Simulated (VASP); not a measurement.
Input of a VASP 6.6.1 run:

The input INCAR:

```
SYSTEM = InP
PREC = Accurate
ENCUT = 520
EDIFF = 1E-6
ISMEAR = 0
SIGMA = 0.02
LREAL = .False.
LASPH = .True.
NELM = 100
ALGO = Fast
ISIF = 2
LWAVE = .False.
LCHARG = .False.
LDIPOL = .True.
IDIPOL = 3
DIPOL = 0.5 0.5 0.500
GGA = CA
NBANDS = 16
```

The input KPOINTS:

```
Automatic mesh
0
Gamma
  9 9 1
  0 0 0
```

Contents of POSCAR:

```
InP
1.0
    4.1450000000      0.0000000000      0.0000000000
   -2.0725000000      3.5896752987      0.0000000000
    0.0000000000      0.0000000000     28.0000000000
In P
1 1
Direct
    0.3333333333      0.6666666667      0.5000000000
    0.6666666667      0.3333333333      0.5000000000
```

Potentials or basis: VASP PAW LDA potentials, release 64 (In_d, P).

Run with:

```sh
$ cat potpaw_LDA.64/In_d/POTCAR potpaw_LDA.64/P/POTCAR > POTCAR
$ mpirun -np 1 vasp_std > vasp.out
```

What does it give for the band gap on the k mesh?

0.75 eV, indirect (least direct gap 1.27 eV).

Caveat: spin-orbit coupling is left out, which moves the levels of the heavy elements. LDA gaps usually lie below the measured ones, often by a third to a half.

Cost: the LDA single point behind this (2 atoms in its input) took 5 min (wall time) on one MPI rank of Intel Xeon Platinum 8375C (Ice Lake). The host was shared with other jobs, which can slow a run.
